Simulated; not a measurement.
Two free-standing sheets computed with an electronic-structure code: MoGe2As4 (MoSi2N4-type monolayer, relaxed with r2SCAN, a = 3.662 Å); TiTe2 (2H monolayer, relaxed with r2SCAN, a = 3.767 Å). These are one-electron levels of isolated sheets against the vacuum level; interface dipoles and quasiparticle corrections are left out. The cells were built from prototypes, so some may not be known phases; spin polarisation is off.

| level | MoGe2As4 valence top (eV) | MoGe2As4 conduction bottom (eV) | TiTe2 valence top (eV) | TiTe2 conduction bottom (eV) |
| --- | --- | --- | --- | --- |
| PBE | -4.96 | -4.48 | -5.40 | -5.15 |
| r2SCAN | -5.17 | -4.62 | -5.70 | -5.14 |
| HSE06 | -5.32 | -4.56 | -5.97 | -4.90 |
| PBE0 | -5.61 | -4.28 | -6.31 | -4.57 |

(1) Work out the band offsets of the pair with HSE06.

(2) Which type of alignment is that, and where do carriers collect?

(3) What is the lattice mismatch?

(4) Do the edges of MoGe2As4 straddle the water redox levels at pH 0, −4.44 and −5.67 eV?

## Answers

(1) Valence offset: -5.32 − (-5.97) = 0.65 eV, with MoGe2As4 on top. Conduction offset: |-4.56 − (-4.90)| = 0.34 eV, with TiTe2 lower.

(2) Type II: holes collect in MoGe2As4 and electrons in TiTe2, across an interlayer gap of -4.90 − (-5.32) = 0.42 eV. The levels disagree: PBE type III, r2SCAN type II, HSE06 type II, PBE0 type II.

(3) (3.767 − 3.662)/3.662 = +2.9 %, so a stack forms a moiré pattern or strains both layers.

(4) The conduction bottom, -4.56 eV, lies 0.12 eV below H⁺/H₂, and the valence top, -5.32 eV, 0.35 eV above O₂/H₂O: no.

Spin-orbit coupling is left out, which matters wherever the heavy atoms make up the band edges.

Where an edge lies off the special points, it is a point of the mesh or the k point where a search put PBE's edge or least direct gap, reused for the other functionals, whose own edges may lie a little apart; PBE's own value is read along its path and can be a few hundredths of an eV high.

The meshes of the hybrids are coarse, so their gaps aren't converged to the digits shown.

For some runs the program warns that the potential is rough where the density is thin, which bears on the empty states there.

Time and hardware: 12 timed runs behind this (inputs of 3 to 7 atoms) took 7.6 s to 11 min of wall time each (median 23 s), on 2 to 4 threads of AMD EPYC 7R13 (Zen 3) or AMD EPYC 9R45 (Zen 5), plus one NVIDIA H100 GPU for 4 of the runs. Among them: PBE band structure (2 runs), 11 to 13 s each on 2 to 4 threads; HSE06 single point (2 runs), 30 s to 11 min each on 2 to 4 threads, plus one NVIDIA H100 GPU for one of the runs. Launch command of the longest: `dft run input.yaml --threads 4 --pin off --max-ram 5529MiB --backend cpu --events-out ev --progress --plain --runs-dir out`. Each time covers all that its run computed. The hosts were shared, so the times are rough. The program was a development build.
